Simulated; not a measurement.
A relaxed cell of CuCl is given with its symmetry left out. The cell was found from a structure generator's guess, not taken from experiment.

All numbers below come from DFT PBE, scalar-relativistic, plane waves, PAW. Cutoff 420 eV, Γ-centred mesh, Gaussian smearing, no spin polarisation.

```xyz
4
Lattice="2.7642 -2.9433 0.0000 2.7642 2.9433 0.0000 0.0000 0.0000 6.6061" Properties=species:S:1:pos:R:3 pbc="T T T"
Cu    1.3821    1.4716    3.3030
Cu    1.3821   -1.4716    3.3030
Cl    2.7642   -1.4716    4.9484
Cl    2.7642    1.4716    1.6577
```

Formation energies are uncorrected and refer to the elements' standard structures at the same level (Cl₂ as a molecule).

Question: What space group does it have?

Answer: Cmme (No. 67). Conventional cell: a = 5.528 Å, b = 5.887 Å, c = 6.606 Å. Cu is surrounded by 2 Cl at 2.15 Å; Cl has 2 Cu at 2.15 Å.

Question: What is its formation energy per atom?

Answer: −0.453 eV/atom. A negative formation energy is needed for stability but isn't enough: competing phases decide.

Question: Is it a metal?

Answer: No, the gap on the 8×8×6 mesh is 2.32 eV.

The last run used an 8×8×6 mesh (in the run's order of axes) for its 4-atom cell and Gaussian smearing of 0.02 eV. Weakly bound directions are ill-defined at this level, which has no dispersion term. Kohn–Sham gaps at this level usually fall short of measured ones. No Hubbard U is applied to the 3d shell of Cu. This cell was reached by moving the atoms of another relaxed cell at random and relaxing again, last within the group found; it had no such test of its own.

Cost: 4 of the runs behind this (inputs of 4 to 8 atoms; 1 unconverged or failed) lasted 11 s to 3.4 min of wall time each, on one thread of AMD EPYC 9R45 (Zen 5). Among them: PBE single point (8 atoms), 11 s; PBE cell relaxation (2 runs, 4 to 8 atoms), 42 to 72 s each. The times give a sense of scale, and aren't a controlled comparison. The hosts were shared, so the times are rough. The program was a development build.
